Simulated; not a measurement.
**LaH3 (BiF3 type): equation of state**

An exercise on one series of results from a longer session: the logs are not shown, and one member is left open.

Program: an electronic-structure code. Level of theory: DFT PBE, scalar-relativistic, plane waves, PAW. These are calculated values, not measurements.

2 further runs of the same task are left out: 1 that didn't finish, 1 set aside as unsound or not needed. Runs told in other sessions of the task aren't counted.

### Starting point

Symmetry: Fm-3m, No. 225, cubic system. The conventional cell has a = 5.571 Å, b = 5.571 Å, c = 5.571 Å, α = 90.00°, β = 90.00°, γ = 90.00°. Around La (site symmetry m-3m) lie 8 H at 2.41 Å. Around H (site symmetry m-3m) lie 8 H at 2.41 Å. H (site symmetry -43m) has 4 La at 2.41 Å and 4 H at 2.41 Å in its first shell of neighbours.

Structure file:

```xyz
4
Lattice="0.0000 2.7857 2.7857 2.7857 0.0000 2.7857 2.7857 2.7857 0.0000" Properties=species:S:1:pos:R:3 pbc="T T T"
La    0.0000    0.0000    0.0000
H     2.7857    2.7857    2.7857
H     1.3929    1.3929    1.3929
H     4.1786    4.1786    4.1786
```

An earlier run at PBE left this cell at 10.809 Å³/atom and -0.11 GPa (10×10×10 mesh).

Volume factors to run: 0.980, 1.020, 0.960, 1.040, 1.070, 1.100, 0.945.

The first run:

File input.yaml:

```yaml
crystal:
  lattice:
    - [0.0, 2.7670248978, 2.7670248978]
    - [2.7670248978, 0.0, 2.7670248978]
    - [2.7670248978, 2.7670248978, 0.0]
  atoms:
    - { symbol: La, position: [0.0, 0.0, 0.0] }
    - { symbol: H, position: [0.5, 0.5, 0.5] }
    - { symbol: H, position: [0.25, 0.25, 0.25] }
    - { symbol: H, position: [0.75, 0.75, 0.75] }
basis:
  ecutwfc: 420
  ecutrho_ratio: 4
kpoints:
  mp_grid: { grid: [10, 10, 10] }
hamiltonian:
  xc: pbe
scf:
  occupations: { method: gaussian, width: 0.05 }
output:
  forces: true
  stress: true
  eigenvalues: true
```

On the command line:

```sh
$ dft run input.yaml --threads 2 --pin off --max-ram 2662MiB --backend cpu --events-out ev --progress --plain --runs-dir out
```

Steps of the session up to this table: Volume × 0.980; At 1.020 of the relaxed volume; Scaling the volume by 0.960; Volume × 1.040; Volume × 1.070; Scaling the volume by 1.100; Volume × 0.945.

One table of the session follows, with a row left open; its other results are not shown here.

It belongs to the step «Energy and pressure against volume». 

```
volume (Å³/atom)  energy (meV/atom)  pressure (GPa)
          10.214               8.34            4.82
          10.377               4.23            3.34
          10.593               0.95            1.53
          10.809               0.00           -0.11
          11.025               1.17           -1.60
          11.241                  ?               ?
          11.566              12.10           -4.76
          11.890              23.34           -6.31
```

Estimate the missing values for volume (Å³/atom) = 11.241.

Worked estimate for «energy (meV/atom)». A straight line through the neighbours (11.025, 1.17) and (11.566, 12.10) gives 1.17 + (12.10 − 1.17) × (11.241 − 11.025) / (11.566 − 11.025) = 5.53; a parabola fitted to 4 rows on both sides gives 4.33.

**Answer.** energy (meV/atom): 4.26; pressure (GPa): -2.95. In «energy (meV/atom)» the line misses by +1.27 and the parabola by +0.07.

Timing: 8 of the runs behind this (PBE single point; inputs of 4 atoms) took 0.7 to 10 s of wall time each (median 0.83 s), on 2 threads of Arm Neoverse V2. The hosts were shared, so the times are rough. The program was a development build.
